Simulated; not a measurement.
Crystal: TiS.

```
CELL_PARAMETERS angstrom
3.24761 0.00000 0.00000
0.00000 3.24761 0.00000
0.00000 0.00000 3.24761
ATOMIC_POSITIONS crystal
Ti 0.00000 0.00000 0.00000
S 0.50000 0.50000 0.50000
```

The cell comes from a database or a generator and needn't be the stable form of this composition.

- Program: an electronic-structure code
- Task: relaxation of cell and atoms
- Functional: RPBE
- Dispersion: D4
- Potentials or basis: built-in PAW
- Cutoff: 420 eV (not typed: the program's choice for these potentials)
- k mesh: 8 × 8 × 8
- Occupations: fermi-dirac, width 0.05 eV
- Spin: no spin polarisation

At the start: volume 17.13 Å³/atom.

Problem. How do energy, volume and symmetry change on relaxing?

Solution. It ends after 6 steps and the volume is 13.75 Å³/atom (-19.7 %); space group Pm-3m (No. 221, to 0.05 Å).

The path:
```
step  energy change (eV)  largest force (eV/Å)  volume (Å³)
   1              0.0000                0.0000        34.25
   2             -0.4545                0.0000        29.48
   3             -0.4970                0.0000        26.57
   4             -0.5122                0.0000        27.62
   5             -0.5125                0.0000        27.51
   6             -0.5108                0.0000        27.51
```

Final structure:
```
Ti S
1.0
     3.01869    0.00000    0.00000
     0.00000    3.01869    0.00000
     0.00000    0.00000    3.01869
Ti S
1 1
Direct
  0.00000 0.00000 0.00000
  0.50000 0.50000 0.50000
```

Caveat: the volume moved by over 15 %; the plane-wave basis is chosen anew once the cell has moved, so the energies of steps on either side of that aren't comparable; pairwise dispersion overbinds metals, which lowers pressure and volume; the PAW data sets come from PBE, with cores solved anew for the run's functional, which leaves a small shift of forces and pressure.

The RPBE+D4 cell relaxation behind this (2 atoms in its input) took 13 s (wall time) on 2 threads of Intel Xeon at 2.5 GHz (Skylake/Cascade Lake), with a peak memory of 0.34 GiB. Launch command: `dft run input.yaml --threads 2 --pin off --max-ram 5632MiB --backend cpu --events-out ev --progress --plain --runs-dir out`. The host was shared, and the program was a development build.
